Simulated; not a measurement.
All numbers below come from DFT PBE, scalar-relativistic, plane waves, PAW. Plane waves to 420 eV, a 12×12×12 mesh through Γ for the 6-atom cell and 0.02 eV Gaussian smearing; no spin polarisation.

The zero of energy is the elements' standard structures at the same level (N₂ as a molecule); no fitted shifts are applied.

**Question.** Propose a candidate for a tetragonal semiconductor made of Al, In and N, with a gap near 1.6 eV, a formation energy near −0.80 eV/atom and a density near 4.76 g/cm³, in a cell of 6 atoms.

**Answer.** Al2InN3, space group I-4m2 (No. 119). Al has 4 N at 1.92–1.93 Å; around In lie 4 N at 2.15 Å; N on a site of symmetry 2mm has 2 Al at 1.92 Å and 2 In at 2.15 Å; around N on a site of symmetry -4m2 lie 4 Al at 1.93 Å.

```cif
data_structure
_symmetry_space_group_name_H-M 'P 1'
_symmetry_Int_Tables_number 1
_cell_length_a 7.3100
_cell_length_b 7.3100
_cell_length_c 7.3100
_cell_angle_alpha 154.261
_cell_angle_beta 154.261
_cell_angle_gamma 36.720
_cell_volume 73.57
loop_
_atom_site_label
_atom_site_type_symbol
_atom_site_fract_x
_atom_site_fract_y
_atom_site_fract_z
_atom_site_occupancy
Al1 Al 0.67484 0.67484 0.00000 1
Al2 Al 0.32516 0.32516 0.00000 1
In1 In 0.00000 0.00000 0.00000 1
N1 N 0.39857 0.89857 0.50000 1
N2 N 0.10143 0.60143 0.50000 1
N3 N 0.75000 0.25000 0.50000 1
```

| Property | Result |
| --- | --- |
| Volume per atom | 12.26 Å³ |
| Density | 4.76 g/cm³ |
| Formation energy | −0.798 eV/atom |
| Gap on the 12×12×12 mesh of the 6-atom cell | 1.64 eV |

The structure comes from a generated guess, relaxed at this level; another structure or a mixture of phases may lie lower. The answer needn't be unique; the calculation gave this one.

Kohn–Sham gaps at this level usually fall short of measured ones. Symmetry constrained the relaxation, so the result can be a saddle point.

Wall time of the runs with 6 atoms in the input, where recorded: PBE single point, 8.6 s; PBE cell relaxation (2 runs), 61 to 89 s each. They ran on one thread of Arm Neoverse V2. Launch command: `dft run input.yaml --threads 1 --pin off --max-ram 2560MiB --backend cpu --events-out ev --progress --plain --runs-dir out`. This isn't a like-for-like benchmark. The hosts were shared with other jobs. The program was a development build.
